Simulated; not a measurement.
Method: DFT PBE, scalar-relativistic, plane waves, PAW. All cells share a 420 eV cutoff and Γ-centred k meshes spaced at most about 0.3 Å⁻¹ (about 0.25 or finer for metals, 2π included). Collinear spin in cells that started with moments and kept them past the coarse steps, no spin elsewhere.

These are static total energies at zero pressure.

Two relaxed structures of Ti3WN4:

A. (no spin)

```
CELL_PARAMETERS angstrom
4.26883 0.00000 0.00000
0.00000 4.26883 0.00000
0.00000 0.00000 4.26883
ATOMIC_POSITIONS crystal
Ti 0.00000 0.00000 0.50000
Ti 0.50000 0.00000 0.00000
Ti 0.00000 0.50000 0.00000
W 0.50000 0.50000 0.50000
N 0.50000 0.50000 0.00000
N 0.00000 0.50000 0.50000
N 0.50000 0.00000 0.50000
N 0.00000 0.00000 0.00000
```

B. (site moments Ti 0.2 (×2), 0.3 μB)

```
CELL_PARAMETERS angstrom
2.88324 0.00000 0.00000
-1.44162 2.49696 0.00000
0.00000 0.00000 11.04619
ATOMIC_POSITIONS crystal
Ti 0.33333 0.66667 0.74295
Ti 0.33333 0.66667 0.25705
Ti 0.33333 0.66667 0.50000
W 0.33333 0.66667 0.00000
N 0.00000 0.00000 0.62400
N 0.00000 0.00000 0.87888
N 0.00000 0.00000 0.12112
N 0.00000 0.00000 0.37600
```

Question: Which is lower in energy, and by how much?

Answer: A is lower, by 77 meV/atom. A has Ti and W ordered on rock salt sites, space group Pm-3m (No. 221), 9.7 Å³/atom and no gap on its mesh; B has Ti and W ordered on tungsten carbide sites, space group P-6m2 (No. 187), 9.9 Å³/atom and no gap. Counting N atoms around Ti and W (those within 1.25 times the shortest such distance or 1.15 times the sum of covalent radii), A and B both have Ti 6, W 6. Their magnetic states differ too. Both come from invented guesses. A third cell relaxed alike, in I4/mmm, lies 5 meV/atom below the lower of the two.

Spin–orbit coupling, which can matter for W, is left out. The magnetic state reached may not be the lowest. Cells relaxed within their symmetry can be saddle points. Some candidate types were left out of the draw beforehand, so a known form may be missing.

Time and hardware: 3 of the runs behind this (PBE cell relaxation; inputs of 8 atoms) took 42 s to 7.4 min of wall time each, on one thread of Arm Neoverse V1. Launch command: `dft run input.yaml --threads 1 --pin off --max-ram 2560MiB --backend cpu --events-out ev --progress --plain --runs-dir out`. The hosts were shared with other jobs. The program was a development build.
